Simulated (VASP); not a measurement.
# ThSO: X-ray absorption with a core hole, part 3 of 4

What does the core hole do to the absorption edge in ThSO? The cell has space group P4/nmm. The start is a cell from a database of measured crystal structures.

VASP 6.6.1, plane waves and PAW; the level of theory is named at each step.

So far: Starting point; Supercell without a hole.

## Step 3: K edge, Wyckoff site O a, full hole

This step: supercell core-hole method, LDA, full hole; plane waves and PAW (O, Th, S, O) (VASP 6.6.1).

One core electron is taken from the first atom, which POSCAR lists as a species of its own, and NELECT stays that of the neutral valence shell, so the cell is charged against a background. NBANDS covers the range above the edge. The first density still holds the charge taken from the core, which is what the BRMIX lines of the log report.

INCAR reads:

```
SYSTEM = ThSO
PREC = Accurate
ENCUT = 400
EDIFF = 1E-06
NELM = 100
ISMEAR = 0
SIGMA = 0.05
LREAL = Auto
ALGO = Normal
GGA = CA
NBANDS = 680
LASPH = .TRUE.
LWAVE = .FALSE.
LCHARG = .FALSE.
ICORELEVEL = 2
CLNT = 1
CLN = 1
CLL = 0
CLZ = 1
CH_LSPEC = .TRUE.
CH_NEDOS = 1500
CH_SIGMA = 0.5
NELECT = 384
```

POSCAR reads:

```
ThSO
1.0
    7.9260000000      0.0000000000      0.0000000000
    0.0000000000      7.9260000000      0.0000000000
    0.0000000000      0.0000000000     13.4920000000
O Th S O
1 16 16 15
Direct
    0.2500000000      0.2500000000      0.0000000000
    0.2500000000      0.0000000000      0.4000000000
    0.2500000000      0.0000000000      0.9000000000
    0.2500000000      0.5000000000      0.4000000000
    0.2500000000      0.5000000000      0.9000000000
    0.7500000000      0.0000000000      0.4000000000
    0.7500000000      0.0000000000      0.9000000000
    0.7500000000      0.5000000000      0.4000000000
    0.7500000000      0.5000000000      0.9000000000
    0.0000000000      0.2500000000      0.1000000000
    0.0000000000      0.2500000000      0.6000000000
    0.0000000000      0.7500000000      0.1000000000
    0.0000000000      0.7500000000      0.6000000000
    0.5000000000      0.2500000000      0.1000000000
    0.5000000000      0.2500000000      0.6000000000
    0.5000000000      0.7500000000      0.1000000000
    0.5000000000      0.7500000000      0.6000000000
    0.2500000000      0.0000000000      0.1765000000
    0.2500000000      0.0000000000      0.6765000000
    0.2500000000      0.5000000000      0.1765000000
    0.2500000000      0.5000000000      0.6765000000
    0.7500000000      0.0000000000      0.1765000000
    0.7500000000      0.0000000000      0.6765000000
    0.7500000000      0.5000000000      0.1765000000
    0.7500000000      0.5000000000      0.6765000000
    0.0000000000      0.2500000000      0.3235000000
    0.0000000000      0.2500000000      0.8235000000
    0.0000000000      0.7500000000      0.3235000000
    0.0000000000      0.7500000000      0.8235000000
    0.5000000000      0.2500000000      0.3235000000
    0.5000000000      0.2500000000      0.8235000000
    0.5000000000      0.7500000000      0.3235000000
    0.5000000000      0.7500000000      0.8235000000
    0.2500000000      0.2500000000      0.5000000000
    0.2500000000      0.7500000000      0.0000000000
    0.2500000000      0.7500000000      0.5000000000
    0.7500000000      0.2500000000      0.0000000000
    0.7500000000      0.2500000000      0.5000000000
    0.7500000000      0.7500000000      0.0000000000
    0.7500000000      0.7500000000      0.5000000000
    0.0000000000      0.0000000000      0.0000000000
    0.0000000000      0.0000000000      0.5000000000
    0.0000000000      0.5000000000      0.0000000000
    0.0000000000      0.5000000000      0.5000000000
    0.5000000000      0.0000000000      0.0000000000
    0.5000000000      0.0000000000      0.5000000000
    0.5000000000      0.5000000000      0.0000000000
    0.5000000000      0.5000000000      0.5000000000
```

KPOINTS reads:

```
Automatic mesh
0
Gamma
2 2 2
0 0 0
```

The projector-augmented-wave data sets are O, Th, S and O (PBE family, release 64).

Command:

```
mpirun -np 8 vasp_std
```

Output:

```text
[banner, memory and clock lines left out]
running    8 mpi-ranks, on    1 nodes
 distrk:  each k-point on    8 cores,    1 groups
 distr:  one band on    1 cores,    8 groups

 POSCAR found type information on POSCAR O ThS O
 POSCAR found :  4 types and      48 ions
 [... a notice as in an earlier step ...]

 [... a notice as in an earlier step ...]

 LDA part: xc-table for (Slater(with rela. corr.)+CA(PZ))
 , standard interpolation
 POSCAR, INCAR and KPOINTS ok, starting setup
 FFT: planning ... GRIDC
 FFT: planning ... GRID_SOFT
 FFT: planning ... GRID
 WAVECAR not read
 entering main loop
       N       E                     dE             d eps       ncg     rms          rms(c)
DAV:   1     0.269626325668E+04    0.26963E+04   -0.10628E+05  8160   0.442E+02
DAV:   2    -0.308442293230E+03   -0.30047E+04   -0.26592E+04  8352   0.155E+02
DAV:   3    -0.647237699898E+03   -0.33880E+03   -0.32145E+03  9608   0.550E+01
DAV:   4    -0.667380518762E+03   -0.20143E+02   -0.19577E+02 11040   0.102E+01
DAV:   5    -0.667787180853E+03   -0.40666E+00   -0.40589E+00 10960   0.164E+00BRMIX: very serious problems
 the old and the new charge density differ
 old charge density:   385.00000 new  383.99995
    0.140E+02
DAV:   6    -0.600643473518E+03    0.67144E+02   -0.39818E+01 11496   0.129E+01    0.114E+02
DAV:   7    -0.599903978736E+03    0.73949E+00   -0.31249E+01 10072   0.542E+00    0.710E+01
DAV:   8    -0.599784879890E+03    0.11910E+00   -0.55710E+00  9864   0.275E+00    0.245E+01
DAV:   9    -0.599172039014E+03    0.61284E+00   -0.91494E-01  9696   0.143E+00    0.640E+00
DAV:  10    -0.599145167290E+03    0.26872E-01   -0.26871E-01 10440   0.396E-01    0.279E+00
DAV:  11    -0.599144876770E+03    0.29052E-03   -0.15242E-02  9624   0.119E-01    0.234E+00
DAV:  12    -0.599143600581E+03    0.12762E-02   -0.21817E-03 12056   0.445E-02    0.421E-01
DAV:  13    -0.599143551313E+03    0.49268E-04   -0.32816E-04 10568   0.158E-02    0.234E-01
DAV:  14    -0.599143545466E+03    0.58476E-05   -0.70948E-05 12232   0.813E-03    0.253E-02
DAV:  15    -0.599143545382E+03    0.83044E-07   -0.78106E-06  9528   0.314E-03
   1 F= -.59914355E+03 E0= -.59914355E+03  d E =-.258226E-19
 Starting Core_Hole_Spec
 Ending Core_Hole_Spec
```

The job ended after 20 min (8 MPI ranks of AMD EPYC 7R43, shared host; peak memory 2.8 GiB; 2.6 h of CPU time).

OUTCAR, selected parts (step 3):

```text
NELECT = 384

 ion  position               nearest neighbor table
   1  0.250  0.250  0.000-   3 2.40   5 2.40  10 2.40  14 2.40
   2  0.250  0.000  0.400-  34 2.40  36 2.40  42 2.40  46 2.40  26 2.99  28 2.99  30 2.99  32 2.99
                            18 3.02
   3  0.250  0.000  0.900-   1 2.40  35 2.40  41 2.40  45 2.40  33 2.99  27 2.99  29 2.99  31 2.99
                            19 3.02
   4  0.250  0.500  0.400-  34 2.40  36 2.40  44 2.40  48 2.40  26 2.99  28 2.99  30 2.99  32 2.99
                            20 3.02
   5  0.250  0.500  0.900-   1 2.40  35 2.40  43 2.40  47 2.40  33 2.99  27 2.99  29 2.99  31 2.99
                            21 3.02
   6  0.750  0.000  0.400-  38 2.40  40 2.40  42 2.40  46 2.40  26 2.99  28 2.99  30 2.99  32 2.99
                            22 3.02
   7  0.750  0.000  0.900-  37 2.40  39 2.40  41 2.40  45 2.40  27 2.99  29 2.99  31 2.99  33 2.99
                            23 3.02
   8  0.750  0.500  0.400-  38 2.40  40 2.40  44 2.40  48 2.40  26 2.99  28 2.99  30 2.99  32 2.99
                            24 3.02
   9  0.750  0.500  0.900-  37 2.40  39 2.40  43 2.40  47 2.40  27 2.99  29 2.99  31 2.99  33 2.99
                            25 3.02
  10  0.000  0.250  0.100-   1 2.40  37 2.40  41 2.40  43 2.40  24 2.99  18 2.99  20 2.99  22 2.99
                            26 3.02
  11  0.000  0.250  0.600-  34 2.40  38 2.40  42 2.40  44 2.40  19 2.99  21 2.99  23 2.99  25 2.99
                            27 3.02
  12  0.000  0.750  0.100-  35 2.40  39 2.40  41 2.40  43 2.40  18 2.99  20 2.99  22 2.99  24 2.99
                            28 3.02
  13  0.000  0.750  0.600-  36 2.40  40 2.40  42 2.40  44 2.40  19 2.99  21 2.99  23 2.99  25 2.99
                            29 3.02
  14  0.500  0.250  0.100-   1 2.40  37 2.40  45 2.40  47 2.40  24 2.99  18 2.99  20 2.99  22 2.99
                            30 3.02
  15  0.500  0.250  0.600-  34 2.40  38 2.40  46 2.40  48 2.40  19 2.99  21 2.99  23 2.99  25 2.99
                            31 3.02
  16  0.500  0.750  0.100-  35 2.40  39 2.40  45 2.40  47 2.40  18 2.99  20 2.99  22 2.99  24 2.99
                            32 3.02
  17  0.500  0.750  0.600-  36 2.40  40 2.40  46 2.40  48 2.40  19 2.99  21 2.99  23 2.99  25 2.99
                            33 3.02
  18  0.250  0.000  0.176-  10 2.99  12 2.99  14 2.99  16 2.99   2 3.02
  19  0.250  0.000  0.676-  11 2.99  13 2.99  15 2.99  17 2.99   3 3.02
  20  0.250  0.500  0.176-  10 2.99  12 2.99  14 2.99  16 2.99   4 3.02
  21  0.250  0.500  0.676-  11 2.99  13 2.99  15 2.99  17 2.99   5 3.02
  22  0.750  0.000  0.176-  10 2.99  12 2.99  14 2.99  16 2.99   6 3.02
  23  0.750  0.000  0.676-  11 2.99  13 2.99  15 2.99  17 2.99   7 3.02
[...]
47  0.500  0.500  0.000-   5 2.40   9 2.40  14 2.40  16 2.40
  48  0.500  0.500  0.500-   4 2.40   8 2.40  15 2.40  17 2.40

 Found      6 irreducible k-points:

   k-points           NKPTS =      6   k-points in BZ     NKDIM =      6   number of bands    NBANDS=    680

 the core state eigenenergies are
   1-  1s   -566.7345
   2-  1s-109980.7868  2s -20378.5902  2p -17040.1871  3s  -5097.1117  3p  -4165.6920
       3d  -3333.4244  4s  -1271.0471  4p   -966.6762  4d   -652.0144  4f   -315.1194
       5s   -268.5410  5p   -175.8441  5d    -76.2535
   3-  1s-109981.3172  2s -20379.1207  2p -17040.7175  3s  -5097.6426  3p  -4166.2230
       3d  -3333.9553  4s  -1271.5810  4p   -967.2105  4d   -652.5489  4f   -315.6538
       5s   -269.0798  5p   -176.3842  5d    -76.7957
   4-  1s-109980.7868  2s -20378.5902  2p -17040.1871  3s  -5097.1117  3p  -4165.6920
       3d  -3333.4244  4s  -1271.0471  4p   -966.6762  4d   -652.0144  4f   -315.1194
       5s   -268.5410  5p   -175.8441  5d    -76.2535
   5-  1s-109981.3172  2s -20379.1207  2p -17040.7175  3s  -5097.6426  3p  -4166.2230
       3d  -3333.9553  4s  -1271.5810  4p   -967.2105  4d   -652.5489  4f   -315.6538
       5s   -269.0798  5p   -176.3842  5d    -76.7957
   6-  1s-109980.7689  2s -20378.5727  2p -17040.1696  3s  -5097.0946  3p  -4165.6749
       3d  -3333.4073  4s  -1271.0299  4p   -966.6590  4d   -651.9971  4f   -315.1022
       5s   -268.5236  5p   -175.8266  5d    -76.2357
   7-  1s-109980.9830  2s -20378.7876  2p -17040.3844  3s  -5097.3103  3p  -4165.8907
       3d  -3333.6230  4s  -1271.2462  4p   -966.8753  4d   -652.2135  4f   -315.3187
       5s   -268.7409  5p   -176.0441  5d    -76.4534
   8-  1s-109980.7689  2s -20378.5727  2p -17040.1696  3s  -5097.0946  3p  -4165.6749
       3d  -3333.4073  4s  -1271.0299  4p   -966.6590  4d   -651.9971  4f   -315.1022
       5s   -268.5236  5p   -175.8266  5d    -76.2357
   9-  1s-109980.9830  2s -20378.7876  2p -17040.3844  3s  -5097.3103  3p  -4165.8907
       3d  -3333.6230  4s  -1271.2462  4p   -966.8753  4d   -652.2135  4f   -315.3187
       5s   -268.7409  5p   -176.0441  5d    -76.4534
  10-  1s-109981.3172  2s -20379.1207  2p -17040.7175  3s  -5097.6426  3p  -4166.2230
       3d  -3333.9553  4s  -1271.5810  4p   -967.2105  4d   -652.5489  4f   -315.6538
       5s   -269.0798  5p   -176.3842  5d    -76.7957
  11-  1s-109980.7868  2s -20378.5902  2p -17040.1871  3s  -5097.1117  3p  -4165.6920
       3d  -3333.4244  4s  -1271.0471  4p   -966.6762  4d   -652.0144  4f   -315.1194
       5s   -268.5410  5p   -175.8441  5d    -76.2535
  12-  1s-109980.9830  2s -20378.7876  2p -17040.3844  3s  -5097.3103  3p  -4165.8907
       3d  -3333.6230  4s  -1271.2462  4p   -966.8753  4d   -652.2135  4f   -315.3187
       5s   -268.7409  5p   -176.0441  5d    -76.4534
  13-  1s-109980.7689  2s -20378.5727  2p -17040.1696  3s  -5097.0946  3p  -4165.6749
       3d  -3333.4073  4s  -1271.0299  4p   -966.6590  4d   -651.9971  4f   -315.1022
       5s   -268.5236  5p   -175.8266  5d    -76.2357
  14-  1s-109981.3172  2s -20379.1207  2p -17040.7175  3s  -5097.6426  3p  -4166.2230
       3d  -3333.9553  4s  -1271.5810  4p   -967.2105  4d   -652.5489  4f   -315.6538
[...]
47-  1s   -499.6036
  48-  1s   -499.1992

 E-fermi :   6.8325

 k-point     1 :       0.0000    0.0000    0.0000
  band No.  band energies     occupation
    ...
    188       5.7842      2.00000
    189       5.7842      2.00000
    190       6.3547      2.00000
    191       6.3547      2.00000
    192       6.5184      2.00000
    193       7.3263      0.00000
    194       8.0115      0.00000
    195       8.1175      0.00000
    196       8.8078      0.00000
    197       8.9947      0.00000
    ...

 k-point     2 :       0.5000    0.0000    0.0000
  band No.  band energies     occupation
    ...
    188       5.5771      2.00000
    189       5.9058      2.00000
    190       5.9504      2.00000
    191       6.0378      2.00000
    192       6.0667      2.00000
    193       8.3807      0.00000
    194       8.4388      0.00000
    195       8.6435      0.00000
    196       8.6964      0.00000
    197       8.9166      0.00000
    ...

  Total      -47.4720264    -47.4720264    -50.0614924      0.0000000      0.0000000      0.0000000
  in kB      -89.7354169    -89.7354169    -94.6302323      0.0000000      0.0000000      0.0000000
  external PRESSURE =     -91.3670220 kB  Pullay stress =       0.0000000 kB

 POSITION                                       TOTAL-FORCE (eV/Angst)
 -----------------------------------------------------------------------------------
      1.98150      1.98150      0.00000         0.000000      0.000000      0.000000
      1.98150      0.00000      5.39680         0.000000     -0.002950      0.553489
      1.98150      0.00000     12.14280         0.000000     -2.021618     -1.062100
      1.98150      3.96300      5.39680         0.000000      0.002950      0.553489
      1.98150      3.96300     12.14280         0.000000      2.021618     -1.062100
      5.94450      0.00000      5.39680         0.000000     -0.015800      0.484018
      5.94450      0.00000     12.14280         0.000000     -0.177725      0.128758
      5.94450      3.96300      5.39680         0.000000      0.015800      0.484018
      5.94450      3.96300     12.14280         0.000000      0.177725      0.128758
      0.00000      1.98150      1.34920        -2.021618      0.000000      1.062100
      0.00000      1.98150      8.09520        -0.002950      0.000000     -0.553489
      0.00000      5.94450      1.34920        -0.177725      0.000000     -0.128758
      0.00000      5.94450      8.09520        -0.015800      0.000000     -0.484018
      3.96300      1.98150      1.34920         2.021618      0.000000      1.062100
      3.96300      1.98150      8.09520         0.002950      0.000000     -0.553489
      3.96300      5.94450      1.34920         0.177725      0.000000     -0.128758
      3.96300      5.94450      8.09520         0.015800      0.000000     -0.484018
      1.98150      0.00000      2.38134         0.000000      0.315370      0.012513
      1.98150      0.00000      9.12734         0.000000      0.016745      0.652916
      1.98150      3.96300      2.38134         0.000000     -0.315370      0.012513
      1.98150      3.96300      9.12734         0.000000     -0.016745      0.652916
      5.94450      0.00000      2.38134         0.000000      0.180539      0.283384
      5.94450      0.00000      9.12734         0.000000      0.039664      0.573034
      5.94450      3.96300      2.38134         0.000000     -0.180539      0.283384
      5.94450      3.96300      9.12734         0.000000     -0.039664      0.573034
      0.00000      1.98150      4.36466         0.016745      0.000000     -0.652916
      0.00000      1.98150     11.11066         0.315370      0.000000     -0.012513
      0.00000      5.94450      4.36466         0.039664      0.000000     -0.573034
      0.00000      5.94450     11.11066         0.180539      0.000000     -0.283384
      3.96300      1.98150      4.36466        -0.016745      0.000000     -0.652916
      3.96300      1.98150     11.11066        -0.315370      0.000000     -0.012513
      3.96300      5.94450      4.36466        -0.039664      0.000000     -0.573034
      3.96300      5.94450     11.11066        -0.180539      0.000000     -0.283384
      1.98150      1.98150      6.74600         0.000000      0.000000      0.000000
      1.98150      5.94450      0.00000         0.000000      0.000000     -0.138958
      1.98150      5.94450      6.74600         0.000000      0.000000      0.007306
      5.94450      1.98150      0.00000         0.000000      0.000000      0.138958
      5.94450      1.98150      6.74600         0.000000      0.000000     -0.007306
[...]
-----------------------------------------------------------------------------------
    total drift:                                0.000000      0.000000      0.000000

  FREE ENERGIE OF THE ION-ELECTRON SYSTEM (eV)
  ---------------------------------------------------
  free  energy   TOTEN  =      -599.1435453825 eV

  energy  without entropy=     -599.1435453825  energy(sigma->0) =     -599.14354538

[... 7 parts as in an earlier step ...]

[... 4 further parts left out ...]
```

This step gave:

```
free energy (TOTEN) : -599.1435 eV
Fermi energy        : 6.832 eV
```

The imaginary dielectric function times 10^5 has structure finer than the step of the table below, so its rows give means over 1 eV, whole bins alone (the curve runs from 517 to 562 eV). Peaks (eV: height): xx 524.4: 3.96, 526.7: 6.22, 530.9: 2.86, 533.4: 2.76, 537.9: 2.33, 540.9: 2.55; zz 524.3: 5.89, 527.3: 7.13, 531.0: 2.33, 540.2: 2.46.

Smoothed further by a Gaussian, to a width of roughly 1 to 1.2 eV in all; heights scale with one over the cell volume; the energy axis is the program's own, and the fall at its high end is where NBANDS ends. Table of imaginary dielectric function times 10^5 by photon energy; means over each step:

```csv
photon energy (eV),xx,zz
519,7.7e-5,3.4e-5
520,0.00803,0.00589
521,0.0386,0.0480
522,0.0535,0.127
523,0.981,1.31
524,3.42,4.94
525,3.28,4.09
526,4.25,2.82
527,5.83,6.23
528,4.64,4.88
529,2.53,1.93
530,1.69,0.911
531,2.57,2.13
532,1.53,1.78
533,2.44,1.11
534,2.42,1.68
535,1.61,1.91
536,1.73,1.78
537,1.78,1.67
538,2.18,1.95
539,1.27,2.12
540,1.45,2.26
541,2.39,1.95
542,1.57,1.61
543,1.00,1.52
544,0.908,1.97
545,1.05,1.48
546,1.13,1.15
547,1.28,1.28
548,1.30,1.42
549,1.20,1.73
550,0.735,0.983
551,0.0559,0.0968
552,3.4e-4,7.7e-4
553,0,0
```

The smoothed xx curve reaches a tenth of its top at about 523 eV.

[end of part 3 of 4]

[Lines on the potential files, build, host, timing and source positions are cut from VASP's logs without a mark.]

[Logs are printed without paths, hosts, clocks, repeated set-up lines and the standing remarks that a program may print on its own settings, such as how far it seeks lower states.]

[Hosts, paths, dates, database ids (printed as entryN), source tags and the programs' standing remarks are cut or masked in the printed files.]
